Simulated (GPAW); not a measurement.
Crystal: Te2Os.

```xyz
3
Lattice="0.0000 3.3555 3.3555 3.3555 0.0000 3.3555 3.3555 3.3555 0.0000" Properties=species:S:1:pos:R:3 pbc="T T T"
Os    0.0000    0.0000    0.0000
Te    1.6777    1.6777    1.6777
Te    5.0332    5.0332    5.0332
```

The cell comes from a database or a generator and needn't be the stable form of this composition.

Base run:

* Program: GPAW 26.7.0
* Functional: revPBE
* Potentials or basis: the program's PAW data sets (release 1.2.1) made for this functional
* Cutoff: 600 eV
* Basis: pw
* k mesh: 7 × 7 × 7
* Occupations: fermi-dirac, width 0.05 eV
* Spin: no spin polarisation

Its results: pressure -7.2 GPa.

**Question.** After a change of settings the same cell gave: pressure -6.6 GPa. Which change was it?
A. functional from revPBE to r2SCAN; potentials or basis from the program's PAW data sets (release 1.2.1) made for this functional to GPAW PAW data sets (gpaw-data 1.2.1)
B. functional from revPBE to LDA
C. functional from revPBE to BLYP; potentials or basis from the program's PAW data sets (release 1.2.1) made for this functional to PAW data sets generated in the run's folder for this functional
D. functional from revPBE to RPBE

**Answer.** D.

Runs at the PBE level aren't shown here.

Run times: 6 timed runs behind this (inputs of 3 atoms) took 51 s to 2.6 min of wall time each (median 53 s), on one thread of Intel Xeon 6975P-C (Granite Rapids). Of these: RPBE band structure, 51 s; revPBE band structure, 51 s; BLYP band structure, 61 s; r2SCAN band structure, 2.6 min. The times give a sense of scale, and aren't a controlled comparison. The hosts were shared with other jobs.
